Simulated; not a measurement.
Theory: DFT PBE, scalar-relativistic, plane waves, PAW. Settings: cutoff 420 eV, Γ-centred meshes spaced at most about 0.3 Å⁻¹, and about 0.25 Å⁻¹ or finer for metals (2π included), Gaussian smearing. No spin polarisation.

Temperature and zero-point effects are left out.

**Question.** Order these relaxed structures of HfZrSe₃ by energy, lowest first, with the energy over the lowest of them.
A.

```
CELL_PARAMETERS angstrom
3.75775 0.00000 0.00000
-1.87888 3.25431 0.00000
0.00000 0.00000 10.13210
ATOMIC_POSITIONS crystal
Zr 0.33333 0.66667 0.48126
Hf 0.00000 0.00000 0.15587
Se 0.33333 0.66667 0.00061
Se 0.66667 0.33333 0.31455
Se 0.66667 0.33333 0.64271
```

B.

```
CELL_PARAMETERS angstrom
3.32158 1.91771 6.29057
-3.32158 1.91771 6.29057
0.00000 -3.83543 6.29057
ATOMIC_POSITIONS crystal
Zr 0.66621 0.66621 0.66621
Zr 0.33379 0.33379 0.33379
Hf 0.83181 0.83181 0.83181
Hf 0.16819 0.16819 0.16819
Se 0.91780 0.58371 0.24504
Se 0.24504 0.91780 0.58371
Se 0.58371 0.24504 0.91780
Se 0.08220 0.41629 0.75496
Se 0.75496 0.08220 0.41629
Se 0.41629 0.75496 0.08220
```

C.

```
CELL_PARAMETERS angstrom
3.84159 0.00000 0.00000
-1.92080 3.32692 0.00000
0.00000 0.00000 10.02130
ATOMIC_POSITIONS crystal
Zr 0.33333 0.66667 0.48249
Hf 0.00000 0.00000 0.16961
Se 0.33333 0.66667 0.01722
Se 0.66667 0.33333 0.32346
Se 0.00000 0.00000 0.63723
```

**Answer.** B (0 meV/atom), C (23 meV/atom), A (34 meV/atom). Forms: B R-3; C P3m1; A P3m1. Counting Se atoms around Hf and Zr (those within 1.25 times the shortest such distance or 1.15 times the sum of covalent radii): B has Hf 6, Zr 6; C has Hf 6, Zr 6; A has Hf 6, Zr 6. All come from invented guesses. The lowest form computed isn't among them: it has space group R-3 (No. 148), 23.6 Å³/atom and lies 74 meV/atom below the best shown.

The k mesh leaves some 4 meV/atom of noise in the energy of each metallic cell. No dispersion correction is applied, so the spacing and binding between layers, chains or molecules are poorly described (P3m1 at 25.6 Å³/atom, P3m1 at 24.8 Å³/atom), and this can change margins and order among such cells. These runs have no spin–orbit coupling, which can matter for Hf. Cells relaxed within their symmetry can be saddle points. Some types were kept out of the candidates beforehand, so the set may lack a known form.
